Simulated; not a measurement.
# How far is PAW off for MoC?

```
Mo C
1.0
     0.00000    2.18393    2.18393
     2.18393    0.00000    2.18393
     2.18393    2.18393    0.00000
Mo C
1 1
Direct
  0.00000 0.00000 0.00000
  0.50000 0.50000 0.50000
```

Atom numbers follow the list: Mo1, C2.

The conventional cell has a = 4.368 Å, b = 4.368 Å, c = 4.368 Å, α = 90.00°, β = 90.00°, γ = 90.00°. Mo (atom 1) has 6 C at 2.18 Å as nearest neighbours. C (atom 2) has 6 Mo at 2.18 Å as nearest neighbours.

The cell was built from the rocksalt type and relaxed in the same program, and has space group Fm-3m; it needn't be a known or the stable phase.

Levels of theory: DFT, PBE, PAW with the program's default frozen-core files, scalar-relativistic; DFT, PBE, all-electron PAW with datasets made for the crystal, scalar-relativistic; DFT, PBE, all-electron LAPW, scalar-relativistic.

For PAW: a Γ-centred 16×16×16 k mesh, Fermi–Dirac smearing of 0.08 eV, cutoff 420 eV, no spin polarisation. The crystal-made all-electron datasets (AE datasets) take a cutoff of 360 eV at this cell. LAPW targets a basis error of 0.25 meV/atom. The runs share mesh, smearing and spin set-up. Plane-wave (PAW) pressures include the program's estimate of the Pulay term.

Stress and pressure are positive in compression.

Levels count from the Fermi level.

```csv
quantity,PAW,AE datasets,LAPW
pressure (GPa),0.00,-0.07,-0.07
highest filled level at K (eV),-1.136,-1.137,-1.137
lowest empty level at K (eV),1.005,1.006,1.006
highest filled level at Γ (eV),-0.557,-0.562,-0.561
```

Time and hardware: 3 timed runs behind this (inputs of 2 atoms) took 15 to 43 s of wall time each, on one thread (processor not recorded). The program was a development build.
